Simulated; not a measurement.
**Levels of theory for HfGe3O8 (tetragonal HfO2 sites, Pmm2)**

All numbers come from a plane-wave code. These are computed values for a non-magnetic cell that may be hypothetical; none is a measurement.

Structure: a 12-atom cell of HfGe3O8 built on tetragonal HfO2 (relaxed group Pmm2) (it has left that coordination), at its r2SCAN minimum. It is orthorhombic, Pmm2 (No. 25); conventional cell a = 3.559 Å, b = 6.175 Å, c = 5.695 Å, 10.43 Å³ an atom. Around Ge lie 6 O at 1.77–2.28 Å; around Ge lie 6 O at 1.74–2.25 Å; around O lie 2 Ge at 1.77 Å; around O lie 1 Ge at 1.74 Å and 1 Hf at 1.93 Å; around O lie 3 Ge at 1.90–2.25 Å and 1 Hf at 2.39 Å; around O lie 4 Ge at 1.89–2.28 Å; around Hf lie 6 O at 1.93–2.39 Å; around O lie 2 Ge at 1.85 Å (further sites aren't listed).

```yaml
crystal:
  lattice:
    - [3.55875, 0.00000, 0.00000]
    - [0.00000, 6.17510, 0.00000]
    - [0.00000, 0.00000, 5.69528]
  atoms:
    - { symbol: Ge, position: [0.50000, 0.24824, 0.54141] }
    - { symbol: Ge, position: [0.00000, 0.00000, 0.95017] }
    - { symbol: O, position: [0.50000, 0.00000, 0.38497] }
    - { symbol: O, position: [0.00000, 0.22357, 0.13632] }
    - { symbol: O, position: [0.00000, 0.24709, 0.65916] }
    - { symbol: O, position: [0.50000, 0.00000, 0.83663] }
    - { symbol: Ge, position: [0.50000, 0.75176, 0.54141] }
    - { symbol: Hf, position: [0.00000, 0.50000, 0.97773] }
    - { symbol: O, position: [0.50000, 0.50000, 0.36405] }
    - { symbol: O, position: [0.00000, 0.77643, 0.13632] }
    - { symbol: O, position: [0.00000, 0.75291, 0.65916] }
    - { symbol: O, position: [0.50000, 0.50000, 0.81268] }
```

Gaps on the r2SCAN cell, each the least over its mesh and the special points:
```csv
level,k mesh,gap (eV),kind,edges,least direct gap (eV)
PBE,8×4×4,1.90,indirect,S–Y (0.30) → Γ,2.09
PBE+SOC,8×4×4,1.90,indirect,S–Y (0.33) → Γ,2.09
r2SCAN,8×4×4,2.49,indirect,S–Y (0.33) → Γ,2.67
```
PBE: smearing of 0.02 eV; the others have fixed occupations.
Wave cutoffs: 420 eV, 500 eV (r2SCAN).
Points off the special ones are mesh points or PBE's searched band edges, reused at the other levels. Set aside, since their points miss a band edge that the other levels read or their mesh is too coarse: HSE06, PBE0.

r2SCAN gives an indirect gap of 2.49 eV, from S–Y (0.33 of the way from S) to Γ; the least direct gap is 2.67 eV at Γ. Spin-orbit coupling changes the PBE gap by 0.00 eV, to 1.90 eV.

For gaps to 0.1 eV, spin-orbit coupling (up to 0.01 eV here) can be left out. All these functionals give a gap of the same kind, indirect.

r2SCAN (ground state on 6×4×4): The clamped-ion dielectric constant comes out as 4.33, 4.65 and 3.99 along x, y and z. Born charges, averaged over directions: Ge +4.14 to +4.17, O -2.42 to -1.77, Hf +4.67 e. The program notes that the ground state's band table doesn't vouch for all the bands that the response reads.

On the PBEsol cell (a = 3.612 Å, b = 6.144 Å, c = 5.637 Å), with PBEsol: The zone-centre optical frequencies run from 63 to 834 cm⁻¹, none imaginary (the rest of the zone wasn't tested). With the long-range field the highest mode reaches 844 cm⁻¹. By the program's warning the force constants, and with them frequencies and ε⁰, aren't converged on this mesh. ε∞: 4.86, 5.23 and 4.47 along x, y and z. With the ions relaxed, ε⁰ is 20.0, 49.9 and 9.9 along x, y and z. Born charges, averaged over directions: Ge +4.14 to +4.19, O -2.41 to -1.72, Hf +4.64 e. The program notes that the ground state's band table doesn't vouch for all the bands that the response reads.

Only the levels marked +SOC include spin-orbit coupling.

Time and hardware: 8 timed runs behind this took 11 s to 4.5 min of wall time each (median 59 s), on one NVIDIA H100 GPU, with 2 threads of AMD EPYC 7R13 (Zen 3). Of these: r2SCAN single point (12 atoms), 11 s; PBE band structure (12 atoms), 16 s; r2SCAN relaxation (12 atoms), 48 s; PBEsol relaxation (12 atoms), 69 s; PBEsol phonon run, 75 s; PBE relaxation (12 atoms), 4.5 min. The times give a sense of scale, and aren't a controlled comparison. The hosts were shared, so the times are rough. The program was a development build.
